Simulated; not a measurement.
Elements on the sites of an ideal wurtzite lattice, at a guessed lattice constant:

```yaml
crystal:
  lattice:
    - [0.00000, 0.00000, 5.26447]
    - [0.00000, 5.62859, 0.00000]
    - [-8.12418, -2.81430, 0.00000]
  atoms:
    - { symbol: Be, position: [0.00000, 0.73333, 0.80000] }
    - { symbol: Be, position: [0.00000, 0.53333, 0.40000] }
    - { symbol: Be, position: [0.00000, 0.13333, 0.60000] }
    - { symbol: Be, position: [0.00000, 0.33333, 0.00000] }
    - { symbol: Be, position: [0.50000, 0.26667, 0.20000] }
    - { symbol: Be, position: [0.50000, 0.06667, 0.80000] }
    - { symbol: Be, position: [0.50000, 0.66667, 0.00000] }
    - { symbol: O, position: [0.37800, 0.13333, 0.60000] }
    - { symbol: O, position: [0.37800, 0.93333, 0.20000] }
    - { symbol: O, position: [0.87800, 0.46667, 0.60000] }
    - { symbol: O, position: [0.87800, 0.26667, 0.20000] }
    - { symbol: O, position: [0.87800, 0.06667, 0.80000] }
    - { symbol: Zn, position: [0.00000, 0.93333, 0.20000] }
    - { symbol: Zn, position: [0.50000, 0.46667, 0.60000] }
    - { symbol: Se, position: [0.37800, 0.73333, 0.80000] }
    - { symbol: Se, position: [0.37800, 0.53333, 0.40000] }
    - { symbol: Se, position: [0.37800, 0.33333, 0.00000] }
    - { symbol: Se, position: [0.87800, 0.86667, 0.40000] }
    - { symbol: Se, position: [0.87800, 0.66667, 0.00000] }
    - { symbol: Cd, position: [0.50000, 0.86667, 0.40000] }
```

Cell and atoms were relaxed without symmetry on coarser meshes and computed once more. Computed with DFT PBEsol, scalar-relativistic, plane waves, PAW.

Settings: cutoff 420 eV, Γ-centred mesh 4×5×3 on the computed 20-atom cell, Gaussian smearing of 0.02 eV; no spin polarisation.

The relaxation ran on 2×2×2 (shifted) and then 3×3×2 k points with a smearing of 0.1 eV, from sites shaken by 0.02 Å.

Problem. What does the relaxation give?

Solution. A volume of 13.44 Å³/atom and a gap on the mesh of 1.44 eV. It lies 1.32 eV/atom below the elements' standard states (static lattices, no corrections for gases). The atoms leave their sites by 0.46 Å (root mean square) and 0.77 Å at most, and the cell stretches by up to 7.2 % at fixed volume.

```yaml
crystal:
  lattice:
    - [0.05574, -0.15280, 5.33360]
    - [-0.21554, 6.11037, -0.16341]
    - [-8.16035, -2.74445, -0.00425]
  atoms:
    - { symbol: Be, position: [0.00558, 0.62174, 0.72994] }
    - { symbol: Be, position: [0.95662, 0.42376, 0.38558] }
    - { symbol: Be, position: [0.02673, 0.17800, 0.66032] }
    - { symbol: Be, position: [0.93483, 0.30533, 0.99395] }
    - { symbol: Be, position: [0.55047, 0.20148, 0.17911] }
    - { symbol: Be, position: [0.53302, 0.13709, 0.78822] }
    - { symbol: Be, position: [0.47082, 0.73003, 0.02757] }
    - { symbol: O, position: [0.34488, 0.16954, 0.65014] }
    - { symbol: O, position: [0.42351, 0.95284, 0.16952] }
    - { symbol: O, position: [0.91594, 0.41095, 0.58373] }
    - { symbol: O, position: [0.85437, 0.26597, 0.19552] }
    - { symbol: O, position: [0.83796, 0.17128, 0.80891] }
    - { symbol: Zn, position: [0.04842, 0.98335, 0.18933] }
    - { symbol: Zn, position: [0.53922, 0.43903, 0.62378] }
    - { symbol: Se, position: [0.37930, 0.77794, 0.78821] }
    - { symbol: Se, position: [0.37102, 0.44791, 0.37677] }
    - { symbol: Se, position: [0.35599, 0.35441, 0.00432] }
    - { symbol: Se, position: [0.92141, 0.85570, 0.43319] }
    - { symbol: Se, position: [0.87006, 0.67167, 0.98096] }
    - { symbol: Cd, position: [0.44115, 0.89561, 0.42189] }
```

The gap is read on a mesh, which can miss the band edges, so it can be too wide.

Cost: 2 runs of about 2.6 core-minutes in all (earlier runs that led there not counted), on AMD EPYC 9R45 (Zen 5) (shared hosts).